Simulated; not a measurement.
SrTe: reading a single point

```
Sr Te
1.0
     0.00000    3.22706    3.22706
     3.22706    0.00000    3.22706
     3.22706    3.22706    0.00000
Sr Te
1 1
Direct
  0.00000 0.00000 0.00000
  0.50000 0.50000 0.50000
```

Level: PBE, no spin polarisation; 420 eV; 7×7×7 Γ-centred mesh; fermi-dirac occupations (width 0.1 eV); the program, fixed geometry.

Question: Is it stable against the elements?

Answer: -1.69 eV an atom against the elements' usual phases (free molecules for gases, crystals otherwise, with no correction for O₂ or N₂), so it is bound against them; other compounds may still compete. Relaxing would lower it.

Question: What does the stress say?

Answer: The pressure is 5.0 GPa (compression positive), so with the atoms held at these fractions the cell would first expand.

Question: Describe some of the short contacts.

Answer: Sr–Te at 3.23 Å: least valence density 0.15 e/Å³ and ELF 0.14 there, a closed-shell (ionic or weak) contact. Both are smooth PAW fields, read partly inside the augmentation spheres.

Question: Give the Bader charges.

Answer: Bader charges in e: Sr +1.39, Te -1.39. In the mean Sr gives up most and Te takes most.

Question: What is the band gap?

Answer: The gap is 1.45 eV, indirect (the least direct gap found is 2.25 eV). A semilocal functional usually gives too small a gap.

Question: Are the atoms at rest?

Answer: The forces vanish by the symmetry of the sites.

Origin: a known structure type with other elements, at an estimated volume, so it need not be a known compound. Caveats: no spin-orbit coupling, which can shift this gap by tenths of an eV.

The run behind this (2 atoms in its input) needed 9.5 s of wall time on one thread (processor not recorded). The program was a development build.
